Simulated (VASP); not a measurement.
# SiH₃Cl: harmonic vibrations of a molecule

SiH₃Cl, molecule in box, 5 atoms in the cell. PBE, harmonic vibrations; PAW potentials Si, Cl, H (PBE set).

## Input

INCAR.step1:
```
SYSTEM = SiH3Cl
PREC = Accurate ; ENCUT = 400
EDIFF = 1E-8 ; ISMEAR = 0
SIGMA = 0.01 ; ISYM = 0
LREAL = .False. ; LASPH = .True.
NELM = 100 ; ALGO = Normal
LWAVE = .False. ; LCHARG = .False.
IBRION = 2 ; NSW = 150
ISIF = 2 ; EDIFFG = -0.002
POTIM = 0.5
```

INCAR.step2, as INCAR.step1 but for:
```
- IBRION = 2
- NSW = 150
- ISIF = 2
- EDIFFG = -0.002
- POTIM = 0.5
+ IBRION = 5
+ NFREE = 4
+ POTIM = 0.015
+ NSW = 1
```

KPOINTS:
```
k-points
0
Gamma
  1 1 1
```

POSCAR.step1:
```
SiH3Cl
1.0
   12.0000000000      0.0000000000      0.0000000000
    0.0000000000     12.0000000000      0.0000000000
    0.0000000000      0.0000000000     12.0000000000
Si Cl H
1 1 3
Direct
    0.4547750000      0.4653958300      0.5100833300
    0.6173000000      0.4210541700      0.5401500000
    0.3848666700      0.4231541700      0.6025833300
    0.4195500000      0.4150375000      0.4030833300
    0.4482083300      0.5884625000      0.5039333300
```

Commands (each step's output is kept before the next begins):
```
cat potpaw_PBE.64/Si/POTCAR potpaw_PBE.64/Cl/POTCAR potpaw_PBE.64/H/POTCAR > POTCAR
cp INCAR.step1 INCAR
cp POSCAR.step1 POSCAR
mpirun -np 4 vasp_gam > vasp.out
cp CONTCAR POSCAR
cp INCAR.step2 INCAR
mpirun -np 4 vasp_gam > vasp.out
```

## Result

- Vibrations (cm⁻¹; a negative value is imaginary): 2204, 2204, 2193, 923, 923, 916, 638, 638, 525
- Zero-point energy (eV): 0.692
- Translations and rotations, which should read zero (cm⁻¹): -9, -7, -1, 2, 4, 31
- Vibrational entropy at 298 K (meV/K): 0.076
- Displaced cells: 60
- Ionic steps, all stages: 66
- Electronic steps, all stages: 1288

VASP 6.6.1 took 634 s on 4 cores (Intel Xeon 6975P-C (Granite Rapids)), a shared host.
